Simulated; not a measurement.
An ordered 4-atom cell of AlGaP2 on the zincblende lattice (R3m), relaxed with r2SCAN. Al is surrounded by 4 P at 2.37 Å; Ga is surrounded by 4 P at 2.37 Å; P is surrounded by 3 Al at 2.37 Å and 1 Ga at 2.37 Å; P is surrounded by 3 Ga at 2.37 Å and 1 Al at 2.37 Å.

Space group R3m:H (No. 160). a = 3.865 Å, b = 3.865 Å, c = 18.934 Å, α = 90.00°, β = 90.00°, γ = 120.00°

| atom | site | symmetry | x | y | z |
| --- | --- | --- | --- | --- | --- |
| Al | 3a | 3m | 0.0000 | 0.0000 | 0.0002 |
| Ga | 3a | 3m | 0.3333 | 0.6667 | 0.1666 |
| P | 3a | 3m | 0.3333 | 0.6667 | 0.0416 |
| P | 3a | 3m | 0.6667 | 0.3333 | 0.2084 |

The questions ask for values computed with a PAW code on this geometry. Non-magnetic throughout. Whether this structure exists isn't addressed.

Given (8×8×8 mesh): With r2SCAN the valence top lies at Γ and the conduction bottom at k = (0.065, -0.469, -0.469), 1.88 eV higher; the smallest vertical gap, at Γ, is 2.29 eV.

Q: What does PBE+SOC give for the gap (8×8×8 mesh)?

A: With PBE+SOC the valence top lies at Γ and the conduction bottom at k = (0.065, -0.469, -0.469), 1.56 eV higher; the smallest vertical gap, at Γ, is 1.83 eV. The gap differs by -0.32 eV from r2SCAN's.

Q: How does the gap change from r2SCAN to HSE06 (6×6×6)?

A: The HSE06 gap is indirect, 2.26 eV (Γ to F), below the direct gap of 2.74 eV at Γ. The gap differs by +0.38 eV from r2SCAN's.

Q: Estimate the gap with PBE0 on 6×6×6.

A: PBE0 gives an indirect gap of 2.92 eV, from Γ to F; the least direct gap is 3.40 eV at Γ. The gap differs by +1.04 eV from r2SCAN's.

Q: What do these levels agree on?

A: All these functionals give a gap of the same kind, indirect.

Only the levels marked +SOC include spin-orbit coupling.

Where an edge lies off the special points, it is a point of the mesh or the k point where a search put PBE's edge or least direct gap, reused for the other functionals, whose own edges may lie a little apart.

Coordinates of k points refer to the reciprocal vectors of the primitive cell of the runs.

PBE's own run along the path (1.59 eV) came before the search for the edges and missed one, so it isn't listed.

Time and hardware: 7 timed runs behind this (inputs of 4 atoms) took 17 s to 8.6 min of wall time each (median 78 s), on 2 threads of Arm Neoverse N1. Among them: PBE band structure, 17 s; r2SCAN single point, 31 s; PBE relaxation, 78 s; r2SCAN relaxation, 78 s; PBE0 single point, 8.5 min; HSE06 single point, 8.6 min. Launch command: `dft run input.yaml --threads 2 --pin off --max-ram 2211MiB --backend cpu --events-out ev --progress --plain --runs-dir out`. The times give a sense of scale, and aren't a controlled comparison. The hosts were shared, so the times are rough. The program was a development build.
